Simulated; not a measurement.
Molecular dynamics on a 1×1×1 supercell (4 atoms) of Rb3Bi (BiF3 type), relaxed with r2SCAN. Forces come from r2SCAN: Langevin thermostat and barostat (NPT), 300 K, steps of 1 fs. Computed, non-magnetic; the trajectory is short and the cell small, so nothing here is a converged average. The structure comes from a prototype and may be hypothetical.

```yaml
crystal:
  lattice:
    - [0.0, 4.4942543246, 4.4942543246]
    - [4.4942543246, 0.0, 4.4942543246]
    - [4.4942543246, 4.4942543246, 0.0]
  atoms:
    - { symbol: Rb, position: [0.25, 0.25, 0.25] }
    - { symbol: Rb, position: [0.75, 0.75, 0.75] }
    - { symbol: Rb, position: [0.5, 0.5, 0.5] }
    - { symbol: Bi, position: [0.0, 0.0, 0.0] }
kpoints:
  mp_grid: { grid: [4, 4, 4] }
hamiltonian:
  xc: r2scan
scf:
  occupations: { method: fermi_dirac, width: 0.026 }
md:
  ensemble: npt_langevin
  temperature: 300
  timestep: 1.0
  n_steps: 40
  initial_velocities: maxwell_boltzmann
  seed: 2595
```

Run as `dft run input.yaml --threads 4 --pin off --max-ram 3686MiB --backend cpu --events-out ev --progress --plain --runs-dir out`.

**Question.** What wall time did it need on 4 threads of Arm Neoverse V1, with other jobs on the host, and how much host memory at the peak?

**Answer.** About 4.6 min, with a peak of 1 GiB.

```
step  t (fs)  T (K)  free energy F from step 0 (meV/atom)  kinetic energy (meV/atom)  pressure (GPa)  volume (Å³/atom)  largest force (eV/Å)
   0       0    225                                   0.0                       29.1            0.10             45.39                  0.00
   1       1    241                                   0.0                       31.2            0.11             45.38                  0.00
   2       2    234                                   0.0                       30.3            0.11             45.36                  0.01
   3       3    249                                   0.1                       32.2            0.12             45.34                  0.01
   4       4    228                                   0.1                       29.5            0.12             45.31                  0.02
   5       5    232                                   0.2                       29.9            0.14             45.27                  0.03
   6       6    210                                   0.2                       27.2            0.14             45.23                  0.03
   7       7    217                                   0.3                       28.1            0.16             45.18                  0.04
   8       8    232                                   0.4                       30.0            0.18             45.13                  0.04
   9       9    212                                   0.5                       27.4            0.18             45.08                  0.05
  10      10    213                                   0.6                       27.5            0.19             45.05                  0.06
  11      11    227                                   0.7                       29.3            0.20             45.04                  0.06
  12      12    205                                   0.8                       26.5            0.19             45.04                  0.07
  13      13    227                                   0.9                       29.4            0.20             45.05                  0.07
  14      14    219                                   1.0                       28.3            0.19             45.07                  0.08
  15      15    228                                   1.1                       29.5            0.19             45.10                  0.08
  16      16    250                                   1.3                       32.3            0.19             45.11                  0.09
  17      17    250                                   1.4                       32.4            0.19             45.11                  0.09
  18      18    237                                   1.6                       30.7            0.19             45.10                  0.10
  19      19    233                                   1.8                       30.1            0.19             45.11                  0.11
  20      20    229                                   1.9                       29.6            0.19             45.11                  0.11
  21      21    248                                   2.1                       32.1            0.20             45.09                  0.12
  22      22    270                                   2.3                       34.9            0.22             45.06                  0.12
  23      23    349                                   2.6                       45.1            0.25             45.02                  0.13
  24      24    381                                   2.9                       49.2            0.28             44.98                  0.14
  25      25    356                                   3.2                       46.0            0.28             44.94                  0.15
  26      26    330                                   3.5                       42.6            0.29             44.90                  0.16
  27      27    358                                   3.8                       46.3            0.30             44.88                  0.16
  28      28    381                                   4.2                       49.3            0.31             44.88                  0.17
  29      29    389                                   4.5                       50.2            0.31             44.89                  0.18
  30      30    392                                   4.8                       50.6            0.31             44.91                  0.19
  31      31    402                                   5.2                       52.0            0.31             44.94                  0.19
  32      32    406                                   5.5                       52.5            0.31             44.95                  0.20
  33      33    365                                   5.9                       47.2            0.30             44.96                  0.21
  34      34    362                                   6.3                       46.8            0.30             44.96                  0.21
  35      35    319                                   6.6                       41.2            0.28             44.97                  0.22
  36      36    324                                   7.0                       41.9            0.28             44.99                  0.23
  37      37    289                                   7.4                       37.4            0.26             45.03                  0.23
  38      38    294                                   7.7                       38.0            0.25             45.07                  0.24
  39      39    306                                   8.1                       39.6            0.24             45.15                  0.25
  40      40    310                                   8.5                       40.1            0.22             45.23                  0.25
```

The temperature starts at 225 K, is lowest at step 12 (205 K, 12 fs) and ends at 310 K. The first value is 3/4 of the setting, since velocities are drawn without the motion of the centre of mass and T is counted over all atoms.

Positions (Å) and forces (eV/Å) at step 40:
```
cell (Å): 0.000 4.489 4.489; 4.489 0.000 4.489; 4.489 4.489 0.000
Rb   2.203   2.301   2.196     0.069  -0.119   0.065
Rb   6.752   6.761   6.863    -0.018  -0.084  -0.236
Rb   4.519   4.410   4.394    -0.041   0.086   0.086
Bi   0.009  -0.039  -0.008    -0.010   0.117   0.085
```
